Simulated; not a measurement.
All numbers below come from DFT PBE, scalar-relativistic, plane waves, PAW. Cutoff 420 eV, Γ-centred meshes of about 0.25 Å⁻¹ or finer for metals and 0.3 Å⁻¹ for insulators (2π included), Gaussian smearing. No spin polarisation.

All energies are static (0 K, no zero-point motion).

Two forms of B₃As₄ were relaxed alike.

1.

```
B As
1.0
     3.39297    0.00000    0.00000
    -1.69648    2.93840    0.00000
     0.00000    0.00000   22.09078
B As
6 8
Direct
  0.66667 0.33333 0.80693
  0.66667 0.33333 0.72715
  0.00000 0.00000 0.46025
  0.00000 0.00000 0.53975
  0.33333 0.66667 0.19307
  0.33333 0.66667 0.27285
  0.33333 0.66667 0.03408
  0.66667 0.33333 0.96592
  0.00000 0.00000 0.83683
  0.33333 0.66667 0.69286
  0.33333 0.66667 0.42810
  0.66667 0.33333 0.57190
  0.00000 0.00000 0.16317
  0.66667 0.33333 0.30714
```

2.

```
B As
1.0
    -3.78854    3.78854    3.78854
     3.78854   -3.78854    3.78854
     3.78854    3.78854   -3.78854
B As
6 8
Direct
  0.12500 0.87500 0.25000
  0.25000 0.12500 0.87500
  0.87500 0.25000 0.12500
  0.75000 0.37500 0.62500
  0.62500 0.75000 0.37500
  0.37500 0.62500 0.75000
  0.50000 0.00000 0.44091
  0.05909 0.05909 0.05909
  0.00000 0.44091 0.50000
  0.50000 0.00000 0.94091
  0.55909 0.55909 0.55909
  0.00000 0.94091 0.50000
  0.94091 0.50000 0.00000
  0.44091 0.50000 0.00000
```

Question: Which form is favoured at zero pressure, and by what margin per atom?

Answer: Cell 2 is lower, by 54 meV/atom. Cell 1 has space group P-3m1 (No. 164), 15.7 Å³/atom and no gap on its mesh; cell 2 has space group I-43d (No. 220), 15.5 Å³/atom and no gap. Counting As atoms around B (those within 1.25 times the shortest such distance or 1.15 times the sum of covalent radii, 1.27 where that leaves under three), cell 1 has B 3 and cell 2 has B 4. Cell 1 holds B–B pairs (shortest 1.76 Å) and As–As nets (shortest 2.47 Å); in cell 2 the shortest B–B distance is 3.54 Å and the shortest As–As distance is 3.28 Å. Even the lower one lies +0.23 eV/atom against the reference forms of the elements (uncorrected), so neither is stable at this level. In cell 1, around B on its first site lie 1 B at 1.76 Å and 3 As at 2.07 Å; around B on its second site lie 1 B at 1.76 Å and 3 As at 2.10 Å; As on its first site has 3 As at 2.47 Å; 4 more sites not described. In cell 2, B is surrounded by 4 As at 2.05 Å; As is surrounded by 3 B at 2.05 Å. Both come from trial cells of a structure search, whose lowest cell (P-43m, 15.5 Å³/atom) lies 14 meV/atom below the lower of the two.

No dispersion correction is applied, so the spacing and binding between layers, chains or molecules are poorly described (P-3m1), and this can change margins and order among such cells. Cells relaxed within their symmetry can be saddle points. Some candidate types were left out of the draw beforehand, so a known form may be missing.

Cost: 3 of the runs behind this (PBE cell relaxation; inputs of 7 to 14 atoms) needed 41 s to 7.1 min of wall time each, on one thread of Arm Neoverse V1. Launch command: `dft run input.yaml --threads 1 --pin off --max-ram 2560MiB --backend cpu --events-out ev --progress --plain --runs-dir out`. The hosts were shared, so the times are rough. The program was a development build.
